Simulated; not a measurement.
Is this Sc2Ta stable against decomposition?

Method: DFT PBE, scalar-relativistic, plane waves, PAW. Settings: cutoff 420 eV, Γ-centred meshes spaced at most about 0.3 Å⁻¹, and about 0.25 Å⁻¹ or finer for metals (2π included), Gaussian smearing. No spin polarisation.

Formation energies are uncorrected and refer to the elements' standard structures at the same level.

Temperature and zero-point effects are left out. These runs have no spin–orbit coupling, which can matter for Ta.

The only competitors are the elements: no database compound of this system was among the rivals.

The candidate was reached from: Ta2Ni type (I4/mcm).

```cif
data_structure
_symmetry_space_group_name_H-M 'P 1'
_symmetry_Int_Tables_number 1
_cell_length_a 5.6871
_cell_length_b 5.6871
_cell_length_c 5.6871
_cell_angle_alpha 104.294
_cell_angle_beta 104.294
_cell_angle_gamma 120.412
_cell_volume 137.66
loop_
_atom_site_label
_atom_site_type_symbol
_atom_site_fract_x
_atom_site_fract_y
_atom_site_fract_z
_atom_site_occupancy
Sc1 Sc 0.16636 0.66636 0.83271 1
Sc2 Sc 0.66636 0.83364 0.50000 1
Sc3 Sc 0.33364 0.16636 0.50000 1
Sc4 Sc 0.83364 0.33364 0.16729 1
Ta1 Ta 0.75000 0.75000 0.00000 1
Ta2 Ta 0.25000 0.25000 0.00000 1
```

Task: Is it stable, and against what?

Result: Not stable. Its formation energy is 0.262 eV/atom. The lowest competing mixture at this composition is this:

```csv
phase,space group,source,share of atoms,ΔE_f (eV/atom)
Sc,-,element,0.6667,0.000
Ta,-,element,0.3333,-0.0011
```

The lowest database cell of Ta (-0.0011) lies slightly below the reference, hence the non-zero entry.

The mixture lies at 0.000 eV/atom, and the candidate lies 0.26 eV/atom above it. The candidate matches no cell in the subsets of the Crystallography Open Database and the Materials Project at hand. The margin is far too high for a likely synthesis.
